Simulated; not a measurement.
P₃Ir: reading a single point

```
P Ir
1.0
     5.11218    0.00000    0.00000
     0.00000    5.11218    0.00000
     0.00000    0.00000    5.11218
P Ir
6 2
Direct
  0.25000 0.00000 0.50000
  0.50000 0.75000 0.00000
  0.75000 0.00000 0.50000
  0.50000 0.25000 0.00000
  0.00000 0.50000 0.75000
  0.00000 0.50000 0.25000
  0.00000 0.00000 0.00000
  0.50000 0.50000 0.50000
```

Method: PBE, no spin polarisation; PAW, plane waves to 420 eV, 7×7×7 Γ-centred mesh, fermi-dirac occupations (width 0.1 eV), atoms fixed.

Electronic structure: It is a metal, with about 5 states/eV a cell as the mean within 0.25 eV of the Fermi level, mostly P p (51 %) and Ir d (32 %).
Formation energy: 0.67 eV an atom against the elements' usual phases (free molecules for gases, crystals otherwise, with no correction for O₂ or N₂), so at this geometry it isn't bound against them. Relaxing would lower it.
Charges: Bader charges in e: P +0.03, Ir -0.08. In the mean P gives up most and Ir takes most.
Stress: The pressure is -14.0 GPa (compression positive), so with the atoms held at these fractions the cell would first shrink.

Origin: a known structure type with other elements, at an estimated volume, so it need not be a known compound. Caveats: many states at the Fermi level without spin polarisation, so a magnetic state may lie lower.

The run behind this (8 atoms in its input) needed 43 s of wall time on one thread (processor not recorded). The program was a development build.
